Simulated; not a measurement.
# RbCl: response at fixed volumes

Aim: for RbCl, find the volume at zero pressure and compute its response at set volumes.

Method: DFT LDA, scalar-relativistic, plane waves, PAW.

### Step 1. The structure to begin with

It takes space group Pm-3m (No. 221, cubic). Conventional cell: a = 4.037 Å, b = 4.037 Å, c = 4.037 Å, α = 90.00°, β = 90.00°, γ = 90.00°. Around Rb (site symmetry m-3m) lie 8 Cl at 3.50 Å. Around Cl (site symmetry m-3m) lie 8 Rb at 3.50 Å.

As a file:

```
Rb Cl
1.0
     4.03741    0.00000    0.00000
     0.00000    4.03741    0.00000
     0.00000    0.00000    4.03741
Rb Cl
1 1
Cartesian
  0.0000 0.0000 0.0000
  2.0187 2.0187 2.0187
```

The cell was made up by rule, so the compound may not exist in this form.

This is a trial structure, the caesium chloride prototype, and another one may lie lower.

### Step 2. Seeking zero pressure, try 1

Input file input.yaml:

```yaml
crystal:
  lattice:
    - [4.0374104324, 0.0, 0.0]
    - [0.0, 4.0374104324, 0.0]
    - [0.0, 0.0, 4.0374104324]
  atoms:
    - { symbol: Rb, position: [0.0, 0.0, 0.0] }
    - { symbol: Cl, position: [0.5, 0.5, 0.5] }
basis:
  ecutwfc: 420
kpoints:
  mp_grid: { grid: [4, 4, 4] }
hamiltonian:
  xc: lda
scf:
  occupations: { method: gaussian, width: 0.05 }
output:
  forces: true
  stress: true
  eigenvalues: true
```

Launch:

```console
dft run input.yaml --threads 1 --pin off --max-ram 1228MiB --backend cpu --events-out ev --progress --plain --runs-dir out
```

The log of the run, cut to the lines that bear on the results:

```text
[...]
SCF converged after 6 iterations
Free energy (F): -4218.610345 eV
[...]
E sigma→0 (E₀):  -4218.610345 eV
Fermi energy:    3.857226 eV
[...]
--- Forces (eV/Å), atoms counted from 1 ---
  atom   1  Rb     0.00000000     0.00000000     0.00000000
  atom   2  Cl     0.00000000    -0.00000000    -0.00000000
[...]
--- Stress (GPa, compression-positive) ---
       -3.163455       0.000000       0.000000
        0.000000      -3.163455       0.000000
        0.000000       0.000000      -3.163455
  P = ⅓ Tr σ = -3.1635 GPa (-31.635 kbar)
--- Band table (eV; the first three rows and the last of 10) ---
  k-point 0: bands = ["-22.8675", "-10.4728", "-6.7981", "-6.7981", "-6.7981", "1.6504", "1.6504", "1.6504", "5.9611", "7.7255", "7.7255", "12.3220"]
[...]
```

Wall time 1.4 s (1 thread of Arm Neoverse N1, shared host); peak memory 0.26 GiB.

### Step 3. Seeking zero pressure, try 2

input.yaml: that of step 2 with these lines changed.

```diff
@@ -2,5 +2,5 @@
   lattice:
-    - [4.0374104324, 0.0, 0.0]
-    - [0.0, 4.0374104324, 0.0]
-    - [0.0, 0.0, 4.0374104324]
+    - [4.0016157833, 0.0, 0.0]
+    - [0.0, 4.0016157833, 0.0]
+    - [0.0, 0.0, 4.0016157833]
   atoms:
```

Launch:

```console
dft run input.yaml --threads 1 --pin off --max-ram 1228MiB --backend cpu --events-out ev --progress --plain --runs-dir out
```

The log of the run, cut to the lines that bear on the results:

```text
[...]
SCF converged after 6 iterations
Free energy (F): -4218.643325 eV
[...]
E sigma→0 (E₀):  -4218.643325 eV
Fermi energy:    4.110643 eV
[...]
--- Forces (eV/Å), atoms counted from 1 ---
  atom   1  Rb     0.00000000    -0.00000000    -0.00000000
  atom   2  Cl     0.00000000    -0.00000000     0.00000000
[...]
--- Stress (GPa, compression-positive) ---
       -2.918024       0.000000       0.000000
       -0.000000      -2.918024       0.000000
        0.000000       0.000000      -2.918024
  P = ⅓ Tr σ = -2.9180 GPa (-29.180 kbar)
--- Band table (eV; the first three rows and the last of 10) ---
  k-point 0: bands = ["-22.6162", "-10.3075", "-6.5396", "-6.5396", "-6.5396", "1.8528", "1.8528", "1.8528", "6.2671", "7.9125", "7.9125", "12.6139"]
[...]
```

Wall time 1.4 s (1 thread of Arm Neoverse N1, shared host); peak memory 0.26 GiB.

### Step 4. Coarse point 3 of the search for the rest volume

input.yaml: that of step 3 with these lines changed.

```diff
@@ -2,5 +2,5 @@
   lattice:
-    - [4.0016157833, 0.0, 0.0]
-    - [0.0, 4.0016157833, 0.0]
-    - [0.0, 0.0, 4.0016157833]
+    - [3.7565828565, 0.0, 0.0]
+    - [0.0, 3.7565828565, 0.0]
+    - [0.0, 0.0, 3.7565828565]
   atoms:
```

Launch:

```console
dft run input.yaml --threads 1 --pin off --max-ram 1228MiB --backend cpu --events-out ev --progress --plain --runs-dir out
```

The log of the run, cut to the lines that bear on the results:

```text
[...]
SCF converged after 6 iterations
Free energy (F): -4218.746692 eV
[...]
E sigma→0 (E₀):  -4218.746692 eV
Fermi energy:    6.202431 eV
[...]
--- Forces (eV/Å), atoms counted from 1 ---
  atom   1  Rb     0.00000000    -0.00000000    -0.00000000
  atom   2  Cl     0.00000000     0.00000000     0.00000000
[...]
--- Stress (GPa, compression-positive) ---
        0.665093      -0.000000       0.000000
        0.000000       0.665093       0.000000
        0.000000       0.000000       0.665093
  P = ⅓ Tr σ = 0.6651 GPa (6.651 kbar)
--- Band table (eV; the first three rows and the last of 10) ---
  k-point 0: bands = ["-20.6980", "-8.9690", "-4.5488", "-4.5488", "-4.5488", "3.5245", "3.5245", "3.5245", "8.8149", "9.3601", "9.3601", "14.8619"]
[...]
```

Run time: 1.3 s. Hardware: 1 thread of Arm Neoverse N1, shared host; peak memory 0.25 GiB.

### Step 5. Seeking zero pressure, try 4

input.yaml: that of step 4 with these lines changed.

```diff
@@ -2,5 +2,5 @@
   lattice:
-    - [3.7565828565, 0.0, 0.0]
-    - [0.0, 3.7565828565, 0.0]
-    - [0.0, 0.0, 3.7565828565]
+    - [3.7880564858, 0.0, 0.0]
+    - [0.0, 3.7880564858, 0.0]
+    - [0.0, 0.0, 3.7880564858]
   atoms:
```

Launch:

```console
dft run input.yaml --threads 1 --pin off --max-ram 1228MiB --backend cpu --events-out ev --progress --plain --runs-dir out
```

The log of the run, cut to the lines that bear on the results:

```text
[...]
SCF converged after 6 iterations
Free energy (F): -4218.749217 eV
[...]
E sigma→0 (E₀):  -4218.749217 eV
Fermi energy:    5.894511 eV
[...]
--- Forces (eV/Å), atoms counted from 1 ---
  atom   1  Rb     0.00000000     0.00000000     0.00000000
  atom   2  Cl     0.00000000    -0.00000000    -0.00000000
[...]
--- Stress (GPa, compression-positive) ---
       -0.044426       0.000000       0.000000
        0.000000      -0.044426       0.000000
        0.000000       0.000000      -0.044426
  P = ⅓ Tr σ = -0.0444 GPa (-0.444 kbar)
--- Band table (eV; the first three rows and the last of 10) ---
  k-point 0: bands = ["-20.9652", "-9.1636", "-4.8281", "-4.8281", "-4.8281", "3.2783", "3.2783", "3.2783", "8.4373", "9.1562", "9.1562", "14.5464"]
[...]
```

It took 1.3 s on 1 thread of Arm Neoverse N1, shared host; peak memory 0.25 GiB.

Symmetry fixes shape and atoms, so only the volume is sought, on a coarse mesh:

```csv
try,volume (Å³/atom),pressure (GPa)
1,32.906,-3.16
2,32.039,-2.92
3,26.506,0.67
4,27.178,-0.04
```

### Step 6. Single point at 0.962 V0

Input file input.yaml:

```yaml
crystal:
  lattice:
    - [3.7395, 0.0, 0.0]
    - [0.0, 3.7395, 0.0]
    - [0.0, 0.0, 3.7395]
  atoms:
    - { symbol: Rb, position: [0.0, 0.0, 0.0] }
    - { symbol: Cl, position: [0.5, 0.5, 0.5] }
basis:
  ecutwfc: 420
kpoints:
  mp_grid: { grid: [6, 6, 6] }
hamiltonian:
  xc: lda
scf:
  occupations: { method: gaussian, width: 0.02 }
output:
  forces: true
  stress: true
  eigenvalues: true
```

Launch:

```console
dft run input.yaml --threads 1 --pin off --max-ram 1228MiB --backend cpu --events-out ev --progress --plain --runs-dir out
```

The log of the run, cut to the lines that bear on the results:

```text
Warning: RAYON_NUM_THREADS=1 ignored (pool sized by the plan → 1); use --threads N
[...]
Pseudopotentials: kind: paw
Pseudopotential: Rb, paw, valence charge 9, recommended cutoff 420 eV (normal), Rb.paw
Pseudopotential: Cl, paw, valence charge 7, recommended cutoff 420 eV (normal), Cl.paw
Functional definition: SPW92
[...]
Crystal: 2 atoms, lattice volume = 52.293 Å³
Basis set: ecut = 420 eV, 1021 PW (Γ)
Bands: 12, of which v1, the nominal top of the filled ones, is band 8 counted from 1 (7 counted from 0)
Symmetry: 48 space group operations
Space group: Pm-3m (ITA 221), of the structure as read, at distance tolerance 3.7e-5 Å
k-points: 20 of 216
[...]
SCF iter   1: F=—  HF=-4218.752025 eV  |F-HF|=—  |Δ(HF+E_count)|=         —  Δρ=6.65e-3  dr2=2.42e-2  ethr=1.77e-3  ⟨swp⟩=8.2  Hψ=1722  notcnv=0
[...]
SCF iter   6: F=-4218.745204 eV  HF=-4218.745204 eV  |F-HF|=2.81e-10  |Δ(HF+E_count)|=   2.11e-9  Δρ=1.68e-6  dr2=7.85e-10  ethr=1.15e-10  ⟨swp⟩=2.1  Hψ=892  notcnv=0
[...]
SCF converged after 6 iterations
Free energy (F): -4218.745204 eV
[...]
E sigma→0 (E₀):  -4218.745204 eV
Fermi energy:    6.373001 eV
[...]
--- Forces (eV/Å), atoms counted from 1 ---
  atom   1  Rb     0.00000000     0.00000000     0.00000000
  atom   2  Cl     0.00000000    -0.00000000     0.00000000
[...]
--- Stress (GPa, compression-positive) ---
        1.069727       0.000000       0.000000
        0.000000       1.069727       0.000000
        0.000000       0.000000       1.069727
  P = ⅓ Tr σ = 1.0697 GPa (10.697 kbar)
--- Band table (eV; the first three rows and the last of 20) ---
  k-point 0: bands = ["-20.5491", "-8.8636", "-4.3930", "-4.3930", "-4.3930", "3.6596", "3.6596", "3.6596", "9.0263", "9.4732", "9.4732", "15.0369"]
[...]
```

It took 1.8 s on 1 thread of Arm Neoverse N1, shared host; peak memory 0.26 GiB.

### Step 7. Changed: mp_grid.grid [9, 9, 9], xc r2scan, ecutwfc left out

input.yaml: that of step 6 with these lines changed.

```diff
@@ -8,8 +8,6 @@
     - { symbol: Cl, position: [0.5, 0.5, 0.5] }
-basis:
-  ecutwfc: 420
 kpoints:
-  mp_grid: { grid: [6, 6, 6] }
+  mp_grid: { grid: [9, 9, 9] }
 hamiltonian:
-  xc: lda
+  xc: r2scan
 scf:
@@ -18,3 +16,3 @@
   forces: true
+  eigenvalues: true
   stress: true
-  eigenvalues: true
```

Launch:

```console
dft run input.yaml --threads 1 --pin off --max-ram 1228MiB --backend cpu --events-out ev --progress --plain --runs-dir out
```

The log of the run, cut to the lines that bear on the results:

```text
Warning: RAYON_NUM_THREADS=1 ignored (pool sized by the plan → 1); use --threads N
[...]
Pseudopotentials: kind: paw
Pseudopotential: Rb, paw, valence charge 9, recommended cutoff 500 eV (meta_gga), Rb.paw
Pseudopotential: Cl, paw, valence charge 7, recommended cutoff 500 eV (meta_gga), Cl.paw
Functional definition: r2SCAN
[...]
Crystal: 2 atoms, lattice volume = 52.293 Å³
Basis set: ecut = 500 eV, 1357 PW (Γ), exchange–correlation on 120×120×120 points (64 copies of the dense FFT grid, shifted against one another)
Bands: 12, of which v1, the nominal top of the filled ones, is band 8 counted from 1 (7 counted from 0)
Symmetry: 48 space group operations
Space group: Pm-3m (ITA 221), of the structure as read, at distance tolerance 3.7e-5 Å
k-points: 35 of 729
[...]
SCF iter   1: F=—  HF=-4365.797689 eV  |F-HF|=—  |Δ(HF+E_count)|=         —  Δρ=4.43e-3  dr2=4.58e-3  dr2_τ=2.96e-3  ethr=1.77e-3  ⟨swp⟩=9.1  Hψ=3194  notcnv=0
[...]
SCF iter   6: F=-4365.818625 eV  HF=-4365.818625 eV  |F-HF|=6.18e-11  |Δ(HF+E_count)|=   2.11e-8  Δρ=2.60e-6  dr2=2.19e-9  dr2_τ=8.29e-10  ethr=1.55e-10  ⟨swp⟩=3.2  Hψ=1829  notcnv=0
[...]
SCF converged after 6 iterations
Free energy (F): -4365.818625 eV
[...]
E sigma→0 (E₀):  -4365.818625 eV
Fermi energy:    6.892781 eV
[...]
--- Forces (eV/Å), atoms counted from 1 ---
  atom   1  Rb    -0.00000000     0.00000000     0.00000000
  atom   2  Cl     0.00000000     0.00000000    -0.00000000
[...]
--- Stress (GPa, compression-positive) ---
        4.555038       0.000000       0.000000
        0.000000       4.555038       0.000000
        0.000000       0.000000       4.555038
  P = ⅓ Tr σ = 4.5550 GPa (45.550 kbar)
--- Band table (eV; the first three rows and the last of 35) ---
  k-point 0: bands = ["-21.5153", "-9.5949", "-4.8029", "-4.8029", "-4.8029", "3.5379", "3.5379", "3.5379", "10.2073", "10.2182", "10.2182", "15.8287"]
[...]
```

It took 7.1 s on 1 thread of Arm Neoverse N1, shared host; peak memory 0.4 GiB.

```csv
run,ending,energy change,pressure (GPa),gap (eV),force (eV/Å),cycles,time
step 6,converged,-,1.1,5.31,0.00,6,1.8 s
variant,converged,not comparable,4.6,6.63,0.00,6,7.1 s
```

Total energies don't compare across a change of functional; the pressure goes from 1.1 to 4.6 GPa and the gap on the mesh goes from 5.31 to 6.63 eV. The k-point mesh and cutoff changed too. Cost: 7.1 s against 1.8 s.

### Step 8. Phonons at Γ at 0.962 V0

input.yaml: that of step 6 with these lines changed.

```diff
@@ -15,6 +15,9 @@
 scf:
-  occupations: { method: gaussian, width: 0.02 }
+  occupations: { method: fixed }
 output:
-  forces: true
-  stress: true
   eigenvalues: true
+phonons:
+  method: dfpt
+  dielectric: true
+  rigid_motions: translations
+  eigenvectors: true
```

Launch:

```console
dft run input.yaml --threads 1 --pin off --max-ram 1228MiB --backend cpu --events-out ev --progress --plain --runs-dir out
```

The log of the run:

```text
Warning: RAYON_NUM_THREADS=1 ignored (pool sized by the plan → 1); use --threads N
Engine: dft, aarch64-unknown-linux-gnu
Pseudopotentials: kind: paw
Pseudopotential: Rb, paw, valence charge 9, recommended cutoff 420 eV (normal), Rb.paw
Pseudopotential: Cl, paw, valence charge 7, recommended cutoff 420 eV (normal), Cl.paw
Functional definition: SPW92
  exchange = slater_x
  correlation = pw_c
Crystal: 2 atoms, lattice volume = 52.293 Å³
Basis set: ecut = 420 eV, 1021 PW (Γ), exchange–correlation on 50×50×50 points (8 copies of the dense FFT grid, shifted against one another)
Bands: 12, of which v1, the nominal top of the filled ones, is band 8 counted from 1 (7 counted from 0)
Symmetry: 48 space group operations
k-points: 40 of 216 (irreducible under 8 space group operations, time reversal used)
Non-local potential: Rb, projectors of the file, l = 0: 3, l = 1: 2, l = 2: 2
Non-local potential: Cl, projectors of the file, l = 0: 2, l = 1: 2, l = 2: 2
PAW form: soft (Blöchl's): semilocal exchange-correlation on the pseudo side does not see the compensation charge
PAW frozen core: Rb, regenerated for the run's functional, and the local potential with it (the file was generated under x = pbe(κ = 0.804, μ = 0.2195149727645171), c = pbe(β = 0.06672455060314922))
PAW frozen core: Cl, regenerated for the run's functional, and the local potential with it (the file was generated under x = pbe(κ = 0.804, μ = 0.2195149727645171), c = pbe(β = 0.06672455060314922))
PAW one-centre angular grid: Rb, 110 points (default); XC on 64 Gauss nodes
PAW one-centre angular grid: Cl, 110 points (default); XC on 64 Gauss nodes
Initial density: superposition of atomic densities (neutral atoms: chi_scale 0, normalization atom), corrected by the library's trained network
Initial wavefunctions: pseudopotential atomic-orbital guess
Functional: x = slater, c = lda
SCF iter   1: F=—  HF=-4218.752029 eV  |F-HF|=—  |Δ(HF+E_count)|=         —  Δρ=6.65e-3  dr2=2.42e-2  ethr=1.77e-3  ⟨swp⟩=6.3  Hψ=2767  notcnv=0  defer=70
preconditioner: auto → none  [insulator: Δε(μ)=5.181 eV  Ē_g=14.005 eV  n_scr=6 (ndim 8)  ℏωp=19.2 eV  f_vac=0.000  ε∞_Penn≈2.9]
SCF iter   2: F=—  HF=-4218.745828 eV  |F-HF|=—  |Δ(HF+E_count)|=   6.20e-3  Δρ=2.99e-3  dr2=2.32e-3  ethr=1.51e-4  ⟨swp⟩=2.5  Hψ=1035  notcnv=0  defer=74
SCF iter   3: F=—  HF=-4218.745293 eV  |F-HF|=—  |Δ(HF+E_count)|=   5.35e-4  Δρ=1.27e-3  dr2=4.41e-4  ethr=1.45e-5  ⟨swp⟩=2.0  Hψ=690  notcnv=0  defer=74
SCF iter   4: F=—  HF=-4218.745200 eV  |F-HF|=—  |Δ(HF+E_count)|=   9.30e-5  Δρ=4.07e-5  dr2=2.79e-7  ethr=2.76e-6  ⟨swp⟩=1.0  Hψ=480  notcnv=0  defer=66
SCF iter   5: F=—  HF=-4218.745204 eV  |F-HF|=—  |Δ(HF+E_count)|=   4.06e-6  Δρ=1.31e-5  dr2=1.91e-8  ethr=1.74e-9  ⟨swp⟩=3.4  Hψ=1082  notcnv=0  defer=22
SCF iter   6: F=—  HF=-4218.745204 eV  |F-HF|=—  |Δ(HF+E_count)|=   1.01e-9  Δρ=1.69e-6  dr2=5.62e-10  ethr=1.19e-10  ⟨swp⟩=2.2  Hψ=801  notcnv=0  defer=22
SCF iter   7: F=-4218.745204 eV  HF=-4218.745204 eV  |F-HF|=5.46e-12  |Δ(HF+E_count)|=    0.00e0  Δρ=1.05e-7  dr2=6.65e-12  ethr=1.00e-12  ⟨swp⟩=9.2  Hψ=3214  notcnv=0
SCF 1 converged in 7 iterations: F = -4218.745204 eV  dr2 = 6.65e-12
DFPT response loops at Γ: preconditioner auto → none (the input reference at scf.mixing.eps_inf says where Resta's filter doesn't serve); β = 0.50; Broyden in place of MSR1
── the response to a field inside a basis, on 6×6×6 k-points: an SCF that follows is theirs, and a resumed run solves both again ──
Bands: 9, of which v1, the nominal top of the filled ones, is band 8 counted from 1 (7 counted from 0)
k-points: 10 of 216
Initial density: handed on by an earlier stage of this run
Initial wavefunctions: pseudopotential atomic-orbital guess (no wavefunctions were taken with the density)
Eigensolver: Dense (10 Hₖ)
SCF iter   1: F=—  HF=-4218.744495 eV  |F-HF|=—  |Δ(HF+E_count)|=         —  Δρ=6.68e-5  dr2=3.25e-7  ethr=1.00e-1
preconditioner: auto → none  [insulator: Δε(μ)=6.060 eV  Ē_g=12.912 eV  n_scr=6 (ndim 8)  ℏωp=19.2 eV  f_vac=0.000  ε∞_Penn≈3.2]
SCF iter   2: F=-4218.744495 eV  HF=-4218.744495 eV  |F-HF|=3.89e-8  |Δ(HF+E_count)|=   9.93e-8  Δρ=3.38e-5  dr2=7.45e-8  ethr=2.03e-9
SCF 1 converged in 2 iterations: F = -4218.744495 eV  dr2 = 7.45e-8
DFPT response loops at Γ: mixed as the last ones told, above
SCF converged after 7 iterations
Free energy (F): -4218.745204 eV
Harris-Foulkes:  -4218.745204 eV  (|F-HF|=5.46e-12)
Internal energy: -4218.745204 eV  (E = F + TS)
E sigma→0 (E₀):  -4218.745204 eV
Fermi energy:    3.719601 eV
--- Per-component energies (eV) ---
  E_band       = -68.615451
  E_kinetic    = 356.339223
  E_local      = -651.557466  (includes V_loc(G=0)·N_el)
  E_nonlocal   = 207.712716
  E_hartree    = 158.450585
  E_xc         = -236.546806
  E_vxc        = -259.890037  (∫ρ·V_xc dr)
  E_paw        = -3148.900542  (= ΣΔE_a)
  E_vpaw       = -38.121175  (= ΣTr[D̂ρ^β])
  E_aug_tail   = 0.000098  (compensation charges beyond the density's cutoff)
  E_ewald      = -904.704762
  E_core_change = 0.461751  (= ΣΔE_core)
  E_smearing   = -0.000000  (= −TS)
  E_closure    = 0.000000  (closes the sum)
  Σ components = -4218.745204   (vs F -4218.745204, Δ=0.00e0)
--- Band table (eV; the first three rows and the last of 40) ---
  k-point 0: bands = ["-20.5490", "-8.8637", "-4.3930", "-4.3930", "-4.3930", "3.6596", "3.6596", "3.6596", "9.0263", "9.4732", "9.4732", "15.0370"]
  k-point 1: bands = ["-20.5313", "-8.8852", "-4.4729", "-4.3612", "-4.3612", "3.0635", "3.6041", "3.6041", "9.7284", "9.7963", "10.2663", "14.8591"]
  k-point 2: bands = ["-20.4955", "-8.9375", "-4.5957", "-4.2961", "-4.2961", "2.1329", "3.4883", "3.4883", "10.4405", "11.3853", "11.9146", "14.3538"]
  k-point 39: bands = ["-20.3570", "-8.3954", "-4.8928", "-4.8928", "-4.8928", "2.0504", "2.0504", "2.0504", "13.7832", "13.7832", "13.7832", "14.0868"]
--- Phonons (Γ-DFPT): 2 representative perturbations + reference, on 40 of 216 k-points (Σ response iterations 6) ---
  k mesh reduced under 8 symmetry operations, with k and −k counted as one. Each operation leaves every solved perturbation unchanged. A smaller set is not considered because the run solves the response to a homogeneous field
  ASR residual: 2.570e-4 → 0.000e0 eV/Å²; symmetrization residual: 5.133e-6 eV/Å²
  ASR residual per site (eV/Å²): 2.57e-4 8.48e-6
  Γ frequencies (cm⁻¹): 0.00 0.00 0.00 132.47 132.47 132.47
  ε∞ (high-frequency dielectric tensor):
        2.961732     0.000000     0.000000
        0.000000     2.961732     0.000000
        0.000000     0.000000     2.961732
  ε⁰ (static dielectric tensor: ions relaxed, cell fixed):
        6.219930    -0.000000    -0.000000
       -0.000000     6.219930    -0.000000
       -0.000000    -0.000000     6.219930
  ε⁰ − ε∞ (ionic part):
        3.258198    -0.000000    -0.000000
       -0.000000     3.258198    -0.000000
       -0.000000    -0.000000     3.258198
  softest optical mode at Γ: 132.47 cm⁻¹; the repairs (sum rule, projections) moved no ω² at Γ by more than (1.03 cm⁻¹)²
  Born effective charges Z* (e; rows j = field, columns β = displacement):
    site 0:
         1.23393    0.00000    0.00000
        -0.00000    1.23393    0.00000
         0.00000    0.00000    1.23393
    site 1:
        -1.23393   -0.00000    0.00000
         0.00000   -1.23393    0.00000
         0.00000    0.00000   -1.23393
  Z* charge neutrality: 1.748e-3 e pre-enforcement
  solved inside a basis spanned on kpoints, on 6×6×6 k-points, its susceptibility summed on 10×10×10: ε∞ is read to err by 6.5e-3, Z* by 1.1e-2 e (field_mesh: kpoints solves on kpoints); Z* is corrected for what the basis lacks
  optical modes at Γ without the LO–TO term, one row a degenerate level:
      ω (cm⁻¹)  modes    IR ((D/Å)²/amu)
        132.47      3             4.2057
  optical modes at Γ + LO–TO along q̂ = [1.0000, 0.0000, 0.0000]:
      ω (cm⁻¹)  modes    IR ((D/Å)²/amu)
        132.47      2             2.8038
        191.98      1             1.4019
  optical modes at Γ + LO–TO along q̂ = [0.0000, 1.0000, 0.0000]:
      ω (cm⁻¹)  modes    IR ((D/Å)²/amu)
        132.47      2             2.8038
        191.98      1             1.4019
  optical modes at Γ + LO–TO along q̂ = [0.0000, 0.0000, 1.0000]:
      ω (cm⁻¹)  modes    IR ((D/Å)²/amu)
        132.47      2             2.8038
        191.98      1             1.4019
```

Run time: 29 s. Hardware: 1 thread of Arm Neoverse N1, shared host; peak memory 0.39 GiB.

The optical modes at Γ, the three translations left out and without the macroscopic field of LO modes (i: imaginary):

```csv
cm⁻¹,modes,IR intensity ((D/Å)²/amu)
132,3,4.21
```

Displacements in the lowest optical mode (132 cm⁻¹), eigenvector over the root of the mass, scaled so that the longest move is 1. It is one member of a degenerate level, so its direction within the level is arbitrary.

```csv
atom,x,y,z
Rb1,0.00,0.00,-0.41
Cl2,0.00,0.00,1.00
```

Born effective charges (e), diagonal parts, one row a distinct site:

```csv
atom,Z*xx,Z*yy,Z*zz,mean
Rb1,1.23,1.23,1.23,1.23
Cl2,-1.23,-1.23,-1.23,-1.23
```

Each polar mode adds Δε = (4.92064×10⁷/V)·S/ν² along x (S its oscillator strength in e²/amu, ν in cm⁻¹, V = 52.29 Å³):

```csv
ν (cm⁻¹),S_xx,Δε
132.5,0.0608,3.26
```

The sum is 3.26; with ε∞,xx = 2.96 that makes 6.22, and the run's static tensor has 6.22.

For a wave vector along x the longitudinal modes lie at 192 cm⁻¹. The Lyddane–Sachs–Teller product Π(ν_LO/ν_TO)² = 2.10 matches ε0/ε∞ = 2.10.

(Part 1 of 2 ends here.)
